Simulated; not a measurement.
# InCl (zincblende type): a single-point run

The task is a single-point run on InCl (zincblende type). The structure is shown as the input types it.

Computed with an electronic-structure code (DFT, PBEsol, PAW with the program's default frozen-core files, scalar-relativistic, unless a step's input says otherwise).

### Step 1. The starting structure

It takes space group F-43m (No. 216, cubic). Conventional cell: a = 5.535 Å, b = 5.535 Å, c = 5.535 Å, α = 90.00°, β = 90.00°, γ = 90.00°. In (site symmetry -43m) has 4 Cl at 2.40 Å in its first shell of neighbours. Cl (site symmetry -43m) has 4 In at 2.40 Å in its first shell of neighbours.

Structure file:

```
In Cl
1.0
     0.00000    2.76727    2.76727
     2.76727    0.00000    2.76727
     2.76727    2.76727    0.00000
In Cl
1 1
Direct
  0.00000 0.00000 0.00000
  0.25000 0.25000 0.25000
```

### Step 2. Running it

File input.yaml:

```yaml
crystal:
  lattice:
    - [0.0, 2.7672695711, 2.7672695711]
    - [2.7672695711, 0.0, 2.7672695711]
    - [2.7672695711, 2.7672695711, 0.0]
  atoms:
    - { symbol: In, position: [0.0, 0.0, 0.0] }
    - { symbol: Cl, position: [0.25, 0.25, 0.25] }
kpoints:
  mp_grid: { grid: [13, 13, 13] }
scf:
  occupations: { method: methfessel_paxton, width: 2.0 }
  max_iter: 100
hamiltonian:
  xc: pbesol
  pseudopotentials: { kind: paw }
output:
  forces: true
  stress: true
  eigenvalues: true
  populations: true
```

The run is started by

```sh
dft run input.yaml --threads 1 --pin off --max-ram 2048MiB --backend cpu --events-out ev --progress --plain --runs-dir out
```

Q: Will this input give a usable result? If not, why, and what should change?

This run ends as converged. It gives a pressure of 39 GPa, which is large; a structure far from rest gives such values too, whatever the setting.

The suspect setting: scf.occupations.method is methfessel_paxton; scf.occupations.width is 2.0. Occupations are smeared over electronvolts, wider than many features of the bands.

Run again and compare: set scf.occupations.method to fermi_dirac and scf.occupations.width to 0.1.

Timing: of two timed runs behind this (inputs of 2 atoms), the shorter needed 7.5 s of wall time and the longer 9.1 s, on one thread of Arm Neoverse V1. The hosts were shared with other jobs. The program was a development build.
